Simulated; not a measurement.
Method: DFT PBE, scalar-relativistic, plane waves, PAW. All cells share a 420 eV cutoff and Γ-centred k meshes spaced at most about 0.3 Å⁻¹ (about 0.25 or finer for metals, 2π included). No spin polarisation.

Each guess is relaxed in cell and atoms at zero pressure, on a coarse mesh first where it starts far from rest and then on a converged one. The steps can't lower the symmetry of the start, but it can rise. Energies are static (0 K, no zero-point motion).

Two unrelaxed guesses for Zn3S2O:

A.

```
CELL_PARAMETERS angstrom
-1.80774 1.80774 7.66961
1.80774 -1.80774 7.66961
1.80774 1.80774 -7.66961
ATOMIC_POSITIONS crystal
Zn 0.66667 0.66667 0.00000
Zn 0.33333 0.33333 0.00000
Zn 0.00000 0.00000 0.00000
S 0.41667 0.91667 0.50000
S 0.08333 0.58333 0.50000
O 0.75000 0.25000 0.50000
```

B.

```
CELL_PARAMETERS angstrom
-1.80774 1.80774 7.66961
1.80774 -1.80774 7.66961
1.80774 1.80774 -7.66961
ATOMIC_POSITIONS crystal
Zn 0.83333 0.83333 0.00000
Zn 0.16667 0.16667 0.00000
Zn 0.50000 0.50000 0.00000
S 0.66667 0.66667 0.00000
S 0.33333 0.33333 0.00000
O 0.00000 0.00000 0.00000
```

Task: Which guess leads to the lower structure, and by how much?

Result: A ends lower, by 256 meV/atom. A: I-4m2 at 16.7 Å³/atom → I-4m2 at 17.2 Å³/atom; B: I4/mmm at 16.7 Å³/atom → I4/mmm at 15.5 Å³/atom. Counting O or S atoms around Zn (for each partner element, those within 1.25 times its shortest distance or 1.15 times the sum of covalent radii, where it is the nearest in units of that sum or under 1.3; a slash parts the counts of unlike sites), the end of A has Zn 4 and the end of B has Zn 2/5. End of A. Conventional cell: a = 3.687 Å, c = 15.160 Å. Zn on a site of symmetry 2mm is surrounded by 2 O at 2.08 Å and 2 S at 2.32 Å; S has 4 Zn at 2.32–2.33 Å; around O lie 4 Zn at 2.08 Å; 1 more site not described. End of B. Conventional cell: a = 3.489 Å, c = 15.318 Å. Zn on a site of symmetry 4mm is surrounded by 1 O at 2.00 Å and 4 S at 2.49 Å; S is surrounded by 1 Zn at 2.35 Å and 4 Zn at 2.49 Å; O is surrounded by 2 Zn at 2.00 Å and 4 Zn at 2.47 Å; 1 more site not described.

Ends held by symmetry can be saddle points. Weakly bound directions are ill-defined at this level, which has no dispersion term (I4/mmm), and this can change margins and order among such cells.
